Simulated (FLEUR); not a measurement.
# MoP (Fm-3m) in FLEUR: single point with PBE

Aim: the single point of MoP with PBE.

Everything below comes from runs of FLEUR MaX-R8.1 (later development tree). Logs are shortened: lines on timing, memory, paths and dates and some standing lists are left out, and cuts for length are marked.

### Step 1. The structure

Symmetry: Fm-3m, No. 225, cubic system. The conventional cell has a = 5.305 Å, b = 5.305 Å, c = 5.305 Å, α = 90.00°, β = 90.00°, γ = 90.00°. Mo (site symmetry m-3m) is surrounded by 6 P at 2.65 Å. Around P (site symmetry m-3m) lie 6 Mo at 2.65 Å.

The cell was built by a generator and needn't be a form met in nature.

### Step 2. Single point, PBE

Input file inp.xml:

```xml
<?xml version="1.0" encoding="UTF-8" standalone="no"?>
<fleurInput fleurInputVersion="0.39">
   <comment>
      MoP                                                                                                 
   </comment>
   <calculationSetup>
      <cutoffs Kmax="5.08" Gmax="15.7" GmaxXC="15.7" numbands="0"/>
      <scfLoop itmax="60" minDistance="0.00001" maxIterBroyd="15" imix="Anderson" alpha="0.05" precondParam="0.0" spinf="2.0" sdNocoIR="T"/>
      <coreElectrons ctail="T" frcor="F" kcrel="0" coretail_lmax="0"/>
      <xcFunctional name="pbe" relativisticCorrections="F"/>
      <magnetism jspins="1"/>
      <soc l_soc="F" theta="0.0" phi="0.0" spav="F"/>
      <expertModes spex="0" secvar="F"/>
      <geometryOptimization l_f="T" forcealpha="1.0" forcemix="BFGS" epsdisp="0.0005" epsforce="0.0002"/>
      <ldaU l_linMix="F" mixParam="0.05" spinf="1.0"/>
   </calculationSetup>
   <cell>
      <bzIntegration valenceElectrons="25.0" mode="hist" fermiSmearingEnergy="0.00183747">
         <kPointListSelection listName="default-1"/>
         <!-- k-points included here -->
         <xi:include xmlns:xi="http://www.w3.org/2001/XInclude" href="kpts.xml"> </xi:include>
      </bzIntegration>
      <!-- symmetry operations included here -->
      <xi:include xmlns:xi="http://www.w3.org/2001/XInclude" href="sym.xml"> </xi:include>
      <bulkLattice scale="1.0">
         <bravaisMatrix>
            <row-1>    0.0000000000000000     5.0127992387224465     5.0127992387224465</row-1>
            <row-2>    5.0127992387224465     0.0000000000000000     5.0127992387224465</row-2>
            <row-3>    5.0127992387224465     5.0127992387224465     0.0000000000000000</row-3>
         </bravaisMatrix>
      </bulkLattice>
   </cell>
   <atomSpecies>
      <species name="Molybdenum (Mo)" element="Mo" atomicNumber="42">
         <mtSphere radius="2.57" gridPoints="877" logIncrement="0.015"/>
         <atomicCutoffs lmax="10" lnonsphr="10"/>
         <electronConfig flipSpins="F">
            <coreConfig>(1s1/2) (2s1/2) (2p1/2) (2p3/2) (3s1/2) (3p1/2) (3p3/2) (3d3/2) (3d5/2)</coreConfig>
            <valenceConfig>(4s1/2) (4p1/2) (4p3/2) (5s1/2) (4d3/2) (4d5/2)</valenceConfig>
            <stateOccupation state="(5s1/2)" spinUp="0.500000" spinDown="0.500000"/>
            <stateOccupation state="(4d3/2)" spinUp="1.000000" spinDown="1.000000"/>
            <stateOccupation state="(4d5/2)" spinUp="1.500000" spinDown="1.500000"/>
         </electronConfig>
         <energyParameters s="5" p="5" d="4" f="4"/>
         <lo type="SCLO" l="0" n="4" eDeriv="0"/>
         <lo type="SCLO" l="1" n="4" eDeriv="0"/>
         <lo type="SCLO" l="1" n="4" eDeriv="1"/>
         <lo type="SCLO" l="2" n="4" eDeriv="2"/>
         <lo type="SCLO" l="3" n="4" eDeriv="2"/>
      </species>
      <species name="Phosphorous (P)" element="P" atomicNumber="15">
         <mtSphere radius="1.93" gridPoints="659" logIncrement="0.017"/>
         <atomicCutoffs lmax="8" lnonsphr="8"/>
         <electronConfig flipSpins="F">
            <coreConfig>(1s1/2) (2s1/2)</coreConfig>
            <valenceConfig>(2p1/2) (2p3/2) (3s1/2) (3p1/2) (3p3/2)</valenceConfig>
            <stateOccupation state="(3p1/2)" spinUp="0.500000" spinDown="0.500000"/>
            <stateOccupation state="(3p3/2)" spinUp="1.000000" spinDown="1.000000"/>
         </electronConfig>
         <energyParameters s="3" p="3" d="3" f="4"/>
         <lo type="SCLO" l="1" n="2" eDeriv="0"/>
         <lo type="SCLO" l="0" n="3" eDeriv="2"/>
         <lo type="SCLO" l="2" n="3" eDeriv="2"/>
         <lo type="SCLO" l="3" n="4" eDeriv="2"/>
      </species>
   </atomSpecies>
   <atomGroups>
      <atomGroup species="Molybdenum (Mo)">
         <relPos label="                   1">1.000/2.000 1.000/2.000 1.000/2.000</relPos>
         <force calculate="T" relaxXYZ="TTT"/>
      </atomGroup>
      <atomGroup species="Phosphorous (P)">
         <relPos label="                   2">.0000000000 .0000000000 .0000000000</relPos>
         <force calculate="T" relaxXYZ="TTT"/>
      </atomGroup>
   </atomGroups>
   <output dos="F" band="F" slice="F">
      <checks vchk="F" cdinf="F"/>
      <bandDOS minEnergy="-.5*Htr" maxEnergy="0.5*Htr" sigma="0.015" storeEVData="T"/>
      <vacuumDOS vacdos="F" integ="F" star="F" nstars="0" locx1="0.0" locy1="0.0" locx2="0.0" locy2="0.0" nstm="0" tworkf="0.0"/>
      <unfoldingBand unfoldBand="F" supercellX="1" supercellY="1" supercellZ="1"/>
      <plotting iplot="0" polar="F">
         <plot TwoD="T" vec1="  1.0  0.0  0.0" vec2="  0.0  1.0  0.0" vec3="  0.0  0.0  1.0" zero="  0.0  0.0  0.0" file="plot"/>
      </plotting>
      <chargeDensitySlicing numkpt="0" minEigenval="0.0" maxEigenval="0.0" nnne="0" pallst="F"/>
      <specialOutput eonly="F"/>
      <moessbauerParams electricFieldGradient="T" isomerShift="T" coreHyperfine="T" valenceHyperfine="T"/>
      <magneticCircularDichroism mcd="F" energyLo="-10.0" energyUp="0.0"/>
   </output>
  <!-- We include the file relax.xml here to enable relaxations (see documentation) -->
  <xi:include xmlns:xi="http://www.w3.org/2001/XInclude" href="relax.xml"> <xi:fallback/> </xi:include>
</fleurInput>
```

Input file crystal.txt:

```
MoP
&input cartesian=F /
0.0000000000  2.6526591200  2.6526591200
2.6526591200  0.0000000000  2.6526591200
2.6526591200  2.6526591200  0.0000000000
1.8897261246
1.0 1.0 1.0

2
42 0.5000000000  0.5000000000  0.5000000000
15 0.0000000000  0.0000000000  0.0000000000

&kpt div1=9 div2=9 div3=9 gamma=T /
```

Potentials or basis: all-electron, FLAPW.

Started as:

```
inpgen -f crystal.txt -profile fastHighL
# inp.xml edited to the form shown
fleur_MPI
```

The log of the run:

```text
Welcome to FLEUR        (www.flapw.de)
      MaX-Release 8.1          (www.max-centre.eu)

 ========== k-point set info ==========
 Selected k-point list: default-1
 k-point list type: mesh
 9 x 9 x 9
 Number of k points: 35

 ------------Calculation Setup---------------------------
 Number of MPI-tasks      :            1
 Number of PE/node        :            1
 Number of OMP-threads    :            1
 Most efficient MPI parallelization for:
           1           5           7          35
 Additional eigenvalue parallelization possible
 Number of basis functions:          638
 Approximate size of matrices (H+S) per k-point:         0.006 GB
 --------------------------------------------------------
 Iteration:     1   Distance:      15.80077520 me/bohr^3
 Iteration:     2   Distance:      12.83963710 me/bohr^3
 Iteration:     3   Distance:       4.33843039 me/bohr^3
 Iteration:     4   Distance:      11.11397706 me/bohr^3
 Iteration:     5   Distance:       1.23748092 me/bohr^3
 Iteration:     6   Distance:       0.72223325 me/bohr^3
 Iteration:     7   Distance:       0.51725001 me/bohr^3
 Iteration:     8   Distance:       0.24687424 me/bohr^3
 Iteration:     9   Distance:       0.05547231 me/bohr^3
 Iteration:    10   Distance:       0.00645837 me/bohr^3
 Iteration:    11   Distance:       0.02172041 me/bohr^3
 Iteration:    12   Distance:       0.00197832 me/bohr^3
 Iteration:    13   Distance:       0.00125611 me/bohr^3
 Iteration:    14   Distance:       0.00049987 me/bohr^3
 Iteration:    15   Distance:       0.00035707 me/bohr^3
 Iteration:    16   Distance:       0.00027527 me/bohr^3
 Iteration:    17   Distance:       0.00006726 me/bohr^3
 Iteration:    18   Distance:       0.00001591 me/bohr^3
 Iteration:    19   Distance:       0.00000252 me/bohr^3

 ********************************************************************
 Run finished successfully
 Stop message:
   Structural relaxation: Done
 ********************************************************************
```

Wall time 2.5 min (1 thread of Intel Xeon Platinum 8375C at 2.90GHz (Ice Lake), shared host); peak memory 0.08 GiB.

What came out:

```
Free energy                                           : -119503.3568 eV
Band gap on the k mesh                                : none (metal or under the smearing width)
Valence electrons inside the program's atomic spheres : Mo 12.17; P 8.49 (radii Mo 2.57, P 1.93 bohr)
```

Core levels (eV from the Fermi level):
```csv
atom,levels
1 Mo,"1s1/2 -19810.7, 2s1/2 -2795.3, 2p1/2 -2571.3, 2p3/2 -2464.7, 3s1/2 -473.7, 3p1/2 -388.5, 3p3/2 -370.9, 3d3/2 -220.3, 3d5/2 -217.0"
2 P,"1s1/2 -2079.1, 2s1/2 -169.0"
```
